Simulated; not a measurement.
Level of theory: DFT PBE, scalar-relativistic, plane waves, PAW. Cutoff 420 eV, Γ-centred meshes of about 0.25 Å⁻¹ or finer for metals and 0.3 Å⁻¹ for insulators (2π included), Gaussian smearing. No spin polarisation.

These are static total energies at zero pressure.

Two forms of Ta₂B₂O were relaxed alike.

1.

Space group R-3m:H (No. 166). a = 3.106 Å, b = 3.106 Å, c = 18.551 Å, α = 90.00°, β = 90.00°, γ = 120.00°
```csv
atom,site,symmetry,x,y,z
Ta,6c,3m,0.6667,0.3333,0.7523
B,6c,3m,0.3333,0.6667,0.8311
O,3a,-3m,0.0000,0.0000,0.0000
```

2.

Space group P3m1 (No. 156). a = 3.193 Å, b = 3.193 Å, c = 7.424 Å, α = 90.00°, β = 90.00°, γ = 120.00°
```
atom  site  symmetry       x       y       z
  Ta    1b       3m. 0.3333  0.6667  0.4911
  Ta    1c       3m. 0.6667  0.3333  0.1588
   B    1a       3m. 0.0000  0.0000  0.3243
   B    1b       3m. 0.3333  0.6667  0.7857
   O    1b       3m. 0.3333  0.6667  0.9669
```

Question: Which form is favoured at zero pressure, and by what margin per atom?

Answer: Cell 1 is lower, by 254 meV/atom. Cell 1 has space group R-3m (No. 166), 10.3 Å³/atom and no gap on its mesh; cell 2 has space group P3m1 (No. 156), 13.1 Å³/atom and no gap. Counting B or Ta atoms around O (for each partner element, those within 1.25 times its shortest distance or 1.15 times the sum of covalent radii, where it is the nearest in units of that sum or under 1.3), cell 1 has O 6 and cell 2 has O 4. Cell 1 holds B–B nets (shortest 1.80 Å); in cell 2 the shortest B–B distance is 3.19 Å. The denser one is the lower, and pressure would at first widen the difference. Both come from trial cells of a structure search, whose lowest cell (P2/m, 10.8 Å³/atom) lies 114 meV/atom below the lower of the two.

Spin–orbit coupling, which can matter for Ta, is left out. The zero gap of P3m1 may come from the functional, which often closes small gaps, or the cell may be a true semimetal. Trial moments fell under 0.15 μB along the way in R-3m and P3m1; another start might hold them. With atoms moved at random, cell 1 (by 61 meV/atom) fell into a lower structure. Cell 2 had no clear such test and can be a saddle point. Some types were kept out of the candidates beforehand, so the set may lack a known form.

Wall times, where recorded: PBE single point (4 runs, 5 atoms), 3 to 5.2 s each on one thread; PBE cell relaxation (3 runs, 5 to 10 atoms), 19 to 66 s each on one thread; PBE phonon run, 27 min on 3 threads. They ran on AMD EPYC 9R45 (Zen 5). Launch command of the longest: `dft run input.yaml --threads 3 --pin off --max-ram 7680MiB --backend cpu --events-out ev --progress --plain --runs-dir out`. This isn't a like-for-like benchmark. The hosts were shared, so the times are rough. The program was a development build.
